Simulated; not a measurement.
**SnS: the cell at several levels of theory**

The task here is to estimate one member of a computed series from the others.

The runs shown are made with an electronic-structure code. PAW datasets, plane waves, zero pressure. The cell comes from a prototype generator: it can be a known phase or a hypothetical one. Spin polarisation is off.

### The cell

This is the cell as the run starts from it, not yet at rest; its lengths are not the crystal's.

The symmetry is Fm-3m (No. 225, cubic); conventional cell a = 5.102 Å, 16.60 Å³ an atom. Near Sn stand 6 S at 2.55 Å; near S stand 6 Sn at 2.55 Å.

The structure in full:

```cif
data_structure
_symmetry_space_group_name_H-M 'Fm-3m'
_symmetry_Int_Tables_number 225
_cell_length_a 5.1022
_cell_length_b 5.1022
_cell_length_c 5.1022
_cell_angle_alpha 90.000
_cell_angle_beta 90.000
_cell_angle_gamma 90.000
_cell_volume 132.82
loop_
_atom_site_label
_atom_site_type_symbol
_atom_site_symmetry_multiplicity
_atom_site_Wyckoff_symbol
_atom_site_fract_x
_atom_site_fract_y
_atom_site_fract_z
_atom_site_occupancy
Sn1 Sn 4 a 0.00000 0.00000 0.00000 1
S1 S 4 b 0.50000 0.00000 0.00000 1
```

Set-up of the first run:

The input, input.yaml:

```yaml
crystal:
  lattice:
    - [0.0, 2.551094, 2.551094]
    - [2.551094, 0.0, 2.551094]
    - [2.551094, 2.551094, 0.0]
  atoms:
    - { symbol: Sn, position: [0.0, 0.0, 0.0] }
    - { symbol: S, position: [0.5, 0.5, 0.5] }
kpoints:
  mp_grid: { grid: [8, 8, 8] }
hamiltonian:
  xc: pbe
scf:
  occupations: { method: fermi_dirac, width: 0.02 }
relax:
  f_tol: 0.005
  cell: {}
```

The run is started by

```bash
dft run input.yaml --threads 2 --pin off --max-ram 2211MiB --backend cpu --events-out ev --progress --plain --runs-dir out
```

Among the steps run: PBE: cell and atoms; r2SCAN: cell and atoms; Relaxing with PBEsol; Relaxing with LDA; HSE06: cell and atoms.

One table of the session follows, with a row left open; its other results are not shown here.

It belongs to the step «The cells side by side». 

| level | a (Å) | volume (Å³/atom) |
| --- | --- | --- |
| PBE | 5.843 | 24.936 |
| r2SCAN | 5.807 | 24.479 |
| PBEsol | ? | ? |
| LDA | 5.690 | 23.027 |
| HSE06 | 5.792 | 24.292 |

**Question.** Estimate the row for PBEsol.

The run gave: a (Å): 5.740; volume (Å³/atom): 23.634. In the column «a (Å)» it lies between LDA (5.690) and HSE06 (5.792).

In words: From the start to the first minimum the volume moved by +50.2 %. The volume runs from LDA (least) to PBE (most), a spread of 8.3 %, or 2.7 % in length if all axes shared it alike. The meshes differ: PBE 8×8×8, r2SCAN 8×8×8, PBEsol 8×8×8, LDA 8×8×8, HSE06 6×6×6.

Wall-clock times with 2 atoms in the input: LDA relaxation, 2.6 s; PBEsol relaxation, 2.8 s; PBE relaxation, 4.2 s; r2SCAN relaxation, 6.6 s; HSE06 relaxation, 59 s. They ran on 2 threads of Arm Neoverse V2. Each time covers all that its run computed. The hosts were shared, and the program was a development build.
